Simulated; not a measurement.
LuP built on the zincblende prototype, relaxed with r2SCAN in a PAW code. Space group F-43m (No. 216), cubic; a = 6.137 Å in the conventional setting, 28.90 Å³ an atom. Around Lu lie 4 P at 2.66 Å; around P lie 4 Lu at 2.66 Å.

The axes x, y and z are those of this cell:
```yaml
crystal:
  lattice:
    - [0.00000, 3.06875, 3.06875]
    - [3.06875, 0.00000, 3.06875]
    - [3.06875, 3.06875, 0.00000]
  atoms:
    - { symbol: Lu, position: [0.00000, 0.00000, 0.00000] }
    - { symbol: P, position: [0.25000, 0.25000, 0.25000] }
```

Unstrained: The PBE gap is direct at X: 1.677 eV. The r2SCAN gap is direct at X: 1.984 eV. With HSE06 the gap is 2.436 eV and direct, at X. Meshes: PBE 8×8×8, r2SCAN 8×8×8, HSE06 6×6×6. Strains are changes of length per length. After each strain the atoms were relaxed again with r2SCAN within the symmetry that the strain leaves, so tilts or polar shifts that break it weren't tested; points keep the names that they have in the unstrained zone. Under uniaxial strain the other axes carry as much stress as the strained one: the cell is very soft in shear and may be mechanically unstable. (Calculated; spin-unpolarised; the phase may be known or hypothetical.)

Question: One strain changed the r2SCAN stress by xx -2.05, yy -2.05, zz -2.05, xy +1.01, xz +1.01, yz +1.01 GPa (compression positive) and the gap by -0.082 eV (PBE), -0.097 eV (r2SCAN), -0.122 eV (HSE06). Which kind of strain was it, and roughly how large?

Answer: Epitaxial +4.12 % in the plane normal to [111], free normal strain -5.33 %. The pattern of the stress gives the kind; the size needs the stiffness, so it is an estimate.

Question: Estimate what uniaxial -0.32 % along [111], other directions held does to the gap.

Answer: PBE: the gap goes from 1.677 to 1.666 eV (-0.011 eV). r2SCAN: the gap goes from 1.984 to 1.973 eV (-0.011 eV). HSE06: the gap goes from 2.436 to 2.424 eV (-0.012 eV). The r2SCAN energy rises by 0.1 meV an atom.

Question: Apply uniaxial -5.31 % along x, other directions held. How far does the gap move, against the unstrained cell?

Answer: PBE: the gap goes from 1.677 to 1.435 eV (-0.242 eV). r2SCAN: the gap goes from 1.984 to 1.739 eV (-0.245 eV). HSE06: the gap goes from 2.436 to 2.178 eV (-0.258 eV). The r2SCAN energy rises by 17.8 meV an atom.

Spin-orbit coupling is left out.

The meshes of the hybrids are coarse, so their gaps aren't converged to the digits shown.

Wall-clock times with 2 atoms in the input: PBE single point (4 runs), 2.5 to 3.5 s each; r2SCAN single point (4 runs), 6.5 to 9.5 s each; HSE06 single point (4 runs), 60 to 92 s each. They ran on 2 to 4 threads (processor not recorded). Each time covers all that its run computed. The program was a development build.
